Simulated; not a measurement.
An input:

```yaml
crystal:
  lattice:
    - [-1.4158377631, 1.4158377631, 1.4158377631]
    - [1.4158377631, -1.4158377631, 1.4158377631]
    - [1.4158377631, 1.4158377631, -1.4158377631]
  atoms:
    - { symbol: Cu, position: [0.0, 0.0, 0.0] }
hamiltonian:
  xc: pbesol
  pseudopotentials:
    kind: paw
    paw:
      Cu: "pseudopotentials/Cu.paw"
basis:
  ecutwfc: 420
  fft_grid_basis: typed
kpoints:
  mp_grid: { grid: [25, 25, 25], shift: [0, 0, 0] }
magnetization:
  spin_polarized: false
scf:
  occupations: { method: fermi_dirac, width: 0.1 }
```

Terminal output

```
Warning: the record states the generating functional pbe (its physics header spells it `PBE`), which answers neither for hamiltonian.xc's functional nor for the pbesol family's — results may be inconsistent (PPs are generated against a specific XC)
Engine: dft, x86_64-unknown-linux-gnu
Pseudopotentials: kind: paw
Pseudopotential: Cu, paw, valence charge 19, recommended cutoff 420 eV (normal) 
Functional definition: PBEsol
  exchange = pbesol_x
  correlation = pbesol_c
Crystal: 1 atoms, lattice volume = 11.353 Å³
Basis set: ecut = 420 eV, 225 PW (Γ)
Bands: 14, of which v1, the nominal top of the filled ones, is band 10 counted from 1 (9 counted from 0)
Symmetry: 48 space group operations
Space group: Im-3m (ITA 229), of the structure as read, at distance tolerance 2.2e-5 Å
k-points: 455 of 15625
Non-local potential: Cu, projectors of the file, l = 0: 3, l = 1: 2, l = 2: 3, l = 3: 1
PAW form: soft (Blöchl's): semilocal exchange-correlation on the pseudo side does not see the compensation charge
PAW frozen core: Cu, regenerated for the run's functional, and the local potential with it (the file was generated under x = pbe(κ = 0.804, μ = 0.2195149727645171), c = pbe(β = 0.06672455060314922))
PAW one-centre angular grid: Cu, 590 points (default); XC on 64 Gauss nodes
Initial density: superposition of atomic densities (neutral atoms: chi_scale 0, normalization atom), corrected by the library's trained network
Initial wavefunctions: pseudopotential atomic-orbital guess
Functional: x = pbesol(κ = 0.804, μ = 0.12345679012345678), c = pbesol(β = 0.046)
SCF iter   1: F=—  HF=-6588.746054 eV  |F-HF|=—  |Δ(HF+E_count)|=         —  Δρ=2.15e-2  dr2=2.70e-2  ethr=1.77e-3  ⟨swp⟩=5.4  Hψ=31868  notcnv=0
SCF iter   2: F=—  HF=-6588.739772 eV  |F-HF|=—  |Δ(HF+E_count)|=   6.28e-3  Δρ=9.90e-4  dr2=4.02e-5  ethr=1.42e-4  ⟨swp⟩=2.8  Hψ=13817  notcnv=0  defer=77
SCF iter   3: F=—  HF=-6588.739768 eV  |F-HF|=—  |Δ(HF+E_count)|=   3.41e-6  Δρ=1.05e-3  dr2=4.82e-5  ethr=2.11e-7  ⟨swp⟩=2.0  Hψ=10662  notcnv=0  defer=77
SCF iter   4: F=—  HF=-6588.739800 eV  |F-HF|=—  |Δ(HF+E_count)|=   3.17e-5  Δρ=9.40e-5  dr2=3.89e-7  ethr=2.11e-7  ⟨swp⟩=1.0  Hψ=6288  notcnv=0  defer=77
iter 5 did not close the SCF: its close was put off for the readings that it lacked (scf_convergence_deferred on its scf_iter line)
SCF iter   5: F=-6588.739800 eV  HF=-6588.739800 eV  |F-HF|=4.61e-10  |Δ(HF+E_count)|=   2.69e-7  Δρ=4.29e-6  dr2=8.86e-10  ethr=2.05e-9  ⟨swp⟩=1.7  Hψ=8727  notcnv=0  defer=77
SCF iter   6: F=-6588.739800 eV  HF=-6588.739800 eV  |F-HF|=1.82e-12  |Δ(HF+E_count)|=  8.89e-10  Δρ=1.27e-7  dr2=5.61e-13  ethr=4.66e-12  ⟨swp⟩=1.1  Hψ=16688  notcnv=0
SCF 1 converged in 6 iterations: F = -6588.739800 eV  dr2 = 5.61e-13
SCF converged after 6 iterations
Free energy (F): -6588.739800 eV
Harris-Foulkes:  -6588.739800 eV  (|F-HF|=1.82e-12)
Internal energy: -6588.729854 eV  (E = F + TS)
E sigma→0 (E₀):  -6588.734827 eV
Entropy (-TS):   -0.009947 eV (-9.947 meV/atom)
Fermi energy:    17.437218 eV
--- Per-component energies (eV) ---
  E_band       = -346.824456
  E_kinetic    = 300.602523
  E_local      = -3976.104911  (includes V_loc(G=0)·N_el)
  E_nonlocal   = 391.290212
  E_hartree    = 1750.985205
  E_xc         = -89.349429
  E_vxc        = -115.820307  (∫ρ·V_xc dr)
  E_paw        = -1625.983379  (= ΣΔE_a)
  E_vpaw       = -448.762762  (= ΣTr[D̂ρ^β])
  E_aug_tail   = 0.000335  (compensation charges beyond the density's cutoff)
  E_ewald      = -3340.376613
  E_core_change = 0.206202  (= ΣΔE_core)
  E_smearing   = -0.009947  (= −TS)
  E_closure    = -0.000000  (closes the sum)
  Σ components = -6588.739800   (vs F -6588.739800, Δ=0.00e0)
```

The run behind this took 2.2 s (wall time) on 2 threads of Intel Xeon 6975P-C (Granite Rapids). The host was shared, so the time is rough. The program was a development build.
